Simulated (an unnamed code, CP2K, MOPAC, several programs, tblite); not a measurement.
# What each method gives for In₂SbAs (ordering on zincblende)

In₂SbAs, ordered on the zincblende lattice (I-42d) with 8 atoms a cell, relaxed with r2SCAN in the unnamed code, was computed with several methods. The symmetry is I-42d (No. 122, tetragonal); conventional cell a = 6.338 Å, c = 12.630 Å, 31.71 Å³ an atom. Around As lie 4 In at 2.66 Å; around In lie 2 As at 2.66 Å and 2 Sb at 2.83 Å; around Sb lie 4 In at 2.83 Å. The cell comes from a prototype generator: it can be a known phase or a hypothetical one. Spin polarisation is off.

```
As In Sb
1.0
    -3.16904    3.16904    6.31523
     3.16904   -3.16904    6.31523
     3.16904    3.16904   -6.31523
As In Sb
2 4 2
Direct
  0.00000 0.00000 0.00000
  0.25000 0.75000 0.50000
  0.62500 0.64760 0.52260
  0.89760 0.37500 0.02260
  0.12500 0.10240 0.47740
  0.35240 0.87500 0.97740
  0.50000 0.50000 0.00000
  0.75000 0.25000 0.50000
```

Gaps and times are for a single point on this cell; volume and bulk modulus come from each method's own relaxation or energy curve at fixed shape, which is too stiff where a cell has free coordinates or axes. Times are rough, from shared hosts (Arm Neoverse V2), and each method has its own mesh and cell size. A double dagger marks a value from a curve with shape and coordinates held. PM6 (MOPAC), PM7 (MOPAC), GFN2-xTB (tblite) treat a cluster of cells at its zone centre, which samples few k points: where these miss a band edge, the gap comes out too large for that reason alone. Gaps from k meshes are read at a limited set of points (mesh, symmetry points, PBE's band edges), so each method's own least gap may be somewhat smaller. xTB and the PM methods were fitted mostly to molecules, and can miss a solid's gap by electronvolts. Minimal bases can be far off for gaps. d marks a direct gap, i an indirect one (no mark: not told apart), a dash a value that wasn't computed or didn't pass its checks.

| method | kind | gap (eV) | own volume (Å³/atom) | bulk modulus (GPa) | atoms computed | processor time |
| --- | --- | --- | --- | --- | --- | --- |
| PM6 (MOPAC) | semi-empirical | 5.25 | – | – | 64 | – |
| PM7 (MOPAC) | semi-empirical | 5.46 | – | – | 64 | – |
| light PBE (260 eV, its own mesh) | light plane-wave | 0.02 i | – | – | 8 | 9 s |
| GFN2-xTB (tblite) | tight binding | 0 | – | – | 64 | – |
| PBE/SZV (CP2K) | small basis | 0.03 i | 33.94‡ | 44‡ | 8 | – |
| PBE | semilocal | 0.02 i | 32.90 | 42‡ | 8 | 62 s |
| PBE/DZVP (CP2K) | small basis | 0.02 i | 33.23‡ | 42‡ | 8 | – |
| r2SCAN | semilocal | 0.01 | 31.71 | 50‡ | 8 | 2.1 min |

Volumes against r2SCAN's: PBE +3.7 %.

Runs without a result: GFN1-xTB (tblite) (single point).

With r2SCAN the bands overlap or touch, or nearly. Semilocal functionals can close a real gap, so this doesn't show a metal; small gaps of other methods may in turn close between the points read or with spin-orbit coupling, and the solid may be a semimetal.

No spin-orbit coupling is included; it can move band edges with weight on the heavy atoms by tenths of an eV.
